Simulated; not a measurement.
This log comes from an electronic-structure code, run on ZrSn₃O₈ on the sites of the cubic fluorite structure (relaxed group Cmmm). The cell was relaxed beforehand with r2SCAN.

The cell given to it:
```xyz
12
Lattice="3.6305 -5.0772 0.0000 3.6305 5.0772 0.0000 0.0000 0.0000 3.5502" Properties=species:S:1:pos:R:3 pbc="T T T"
Zr    0.0000    0.0000    0.0000
O     3.6305    1.2725    1.7751
O     3.6305    3.7935    1.7751
Sn    1.8152   -2.5386    1.7751
O     5.4361   -1.2695    0.0000
O     5.4361    1.2695    0.0000
Sn    1.8152    2.5386    1.7751
O     1.8248   -1.2695    0.0000
O     1.8248    1.2695    0.0000
Sn    3.6305    0.0000    0.0000
O     3.6305   -3.7935    1.7751
O     3.6305   -1.2725    1.7751
```

Abridged output:
```
Functional definition: r2SCAN
Crystal: 12 atoms, lattice volume = 130.880 Å³
Basis set: ecut = 500 eV, 3339 PW (Γ)
Bands: 63, of which v1, the nominal top of the filled ones, is band 51 counted from 1 (50 counted from 0)
Symmetry: 8 space group operations
k-points: 52 of 96 (irreducible under 1 space group operation, time reversal used)
preconditioner: auto → Resta (q_TF=auto, 2.617 Å⁻¹)  ε∞=3.9  [insulator: Δε(μ)=1.722 eV  ℏωp=32.5 eV]
Free energy (F): -26863.964778 eV
Fermi energy:    11.515511 eV
--- Dielectric response (ions clamped): 3 representative field directions + reference, inside a basis on a mesh of 96 k-points ---
  ε∞ (high-frequency dielectric tensor):
        5.010614     0.000000     0.000000
        0.000000     5.116811     0.000000
        0.000000     0.000000     5.075012
  Born effective charges Z* (e; rows j = field, columns β = displacement):
    site 0:
         5.60099    0.00000    0.00000
         0.00000    5.63395    0.00000
         0.00000    0.00000    5.86561
    site 1:
        -2.35442    0.00000    0.00000
         0.00000   -2.31417    0.00000
         0.00000    0.00000   -2.21117
    site 2:
        -2.27699    0.00000    0.00000
         0.00000   -2.64787    0.00000
         0.00000    0.00000   -2.99422
    site 3:
         4.60030   -0.04304    0.00000
        -0.12294    4.75002    0.00000
         0.00000    0.00000    4.56701
    site 4:
        -2.53528   -0.30313    0.00000
        -0.27554   -2.41867    0.00000
         0.00000    0.00000   -2.28243
    site 5:
        -2.53528    0.30313    0.00000
         0.27554   -2.41867    0.00000
         0.00000    0.00000   -2.28243
    site 6:
         4.60030    0.04304    0.00000
         0.12294    4.75002    0.00000
         0.00000    0.00000    4.56701
    site 7:
        -2.53528    0.30313    0.00000
         0.27554   -2.41867    0.00000
         0.00000    0.00000   -2.28243
    site 8:
        -2.53528   -0.30313    0.00000
        -0.27554   -2.41867    0.00000
         0.00000    0.00000   -2.28243
    site 9:
         4.60235    0.00000    0.00000
         0.00000    4.46474    0.00000
         0.00000    0.00000    4.54088
    site 10:
        -2.27699    0.00000    0.00000
         0.00000   -2.64787    0.00000
         0.00000    0.00000   -2.99422
    site 11:
        -2.35442    0.00000    0.00000
         0.00000   -2.31417    0.00000
         0.00000    0.00000   -2.21117
  ε∞ is read to err by 2.4e-2, Z* by 4.5e-2 e
```

Problem. Which of these blocks stood in the input: relax, gw, phonons, dielectric, magnetization (spin_orbit)?

Solution. dielectric. A response with clamped ions alone is the dielectric block.

Problem. Which k mesh was typed?

Solution. 4×4×6, Γ-centred. Other answers can fit too; this one was computed.

Problem. How were the bands filled?

Solution. Fixed occupations.

It took 100 s on 1 × NVIDIA H100 80GB HBM3 with 2 threads of AMD EPYC 7R13 Processor (Zen 3), with other jobs on the host; peak host memory 3.8 GiB.

Computed, not measured; no magnetism was allowed, and whether the structure is a known phase isn't checked.

For a response run the program warns that the ground state's bands aren't all converged, so ε∞ carries an extra error.
